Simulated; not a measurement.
# Structure relaxation of Cr2B

Computed with DFT PBE, scalar-relativistic, plane waves, PAW. Cutoff 420 eV, Γ-centred k mesh, Gaussian smearing, no spin polarisation in the final step.

A relaxed cell is given with its space group left out.

```xyz
3
Lattice="3.8589 0.0000 0.0000 -1.9295 3.3419 0.0000 0.0000 0.0000 2.3190" Properties=species:S:1:pos:R:3 pbc="T T T"
Cr    0.0000    2.2280    1.1595
Cr    1.9295    1.1140    1.1595
B     0.0000    0.0000    0.0000
```

The zero of energy is the elements' standard structures at the same level; no fitted shifts are applied.

Task: What space group does it have?

Result: P6/mmm (No. 191). Conventional cell: a = 3.859 Å, c = 2.319 Å. Around Cr lie 5 Cr at 2.23–2.32 Å and 6 B at 2.51 Å; B is coordinated by 2 B at 2.32 Å and 12 Cr at 2.51 Å.

Task: How far does it lie from the elements in energy?

Result: 0.58 eV/atom.

Task: Is it a metal?

Result: Yes, bands cross the Fermi level on the 12×12×20 mesh.

The final run used a 12×12×20 mesh on its 3-atom cell and 0.10 eV smearing. For metals, differences of a few meV/atom aren't resolved. The cell came from a trial start, so Cr2B may not exist in this structure.

Cost: 3 runs of about 1.3 core-minutes in all, on Arm Neoverse N1 (shared hosts).